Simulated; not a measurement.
Input and command of a plane-wave DFT calculation:

```yaml
crystal:
  lattice:
    - [5.9200841632, 0.0, 0.0]
    - [0.0, 5.9200841632, 0.0]
    - [0.0, 0.0, 5.9200841632]
  atoms:
    - { symbol: Tl, position: [0.0, 0.5, 0.25] }
    - { symbol: Tl, position: [0.0, 0.5, 0.75] }
    - { symbol: Tl, position: [0.25, 0.0, 0.5] }
    - { symbol: Tl, position: [0.75, 0.0, 0.5] }
    - { symbol: Tl, position: [0.5, 0.75, 0.0] }
    - { symbol: Tl, position: [0.5, 0.25, 0.0] }
    - { symbol: Rh, position: [0.0, 0.0, 0.0] }
    - { symbol: Rh, position: [0.5, 0.5, 0.5] }
basis:
  ecutwfc: 420
kpoints:
  mp_grid: { grid: [4, 4, 4] }
hamiltonian:
  xc: pbe
scf:
  occupations: { method: gaussian, width: 0.1 }
  lower_state_search: "off"
output:
  forces: true
  stress: true
  eigenvalues: true
```

```bash
dft run input.yaml --threads 1 --pin off --max-ram 2560MiB --backend cpu --events-out ev --progress --plain --runs-dir out
```

Processor: Arm Neoverse V2, 1 thread, on a host shared with other jobs.

Question: Estimate time, memory and problem size.

Answer: About 7.5 s on 1 thread of Arm Neoverse V2 (shared host), peak memory 0.46 GiB. It solves 68 bands at 10 k points (the mesh reduced by the symmetry that the task leaves, which can be less than the crystal's) with about 3959 plane waves, in 7 SCF iterations.
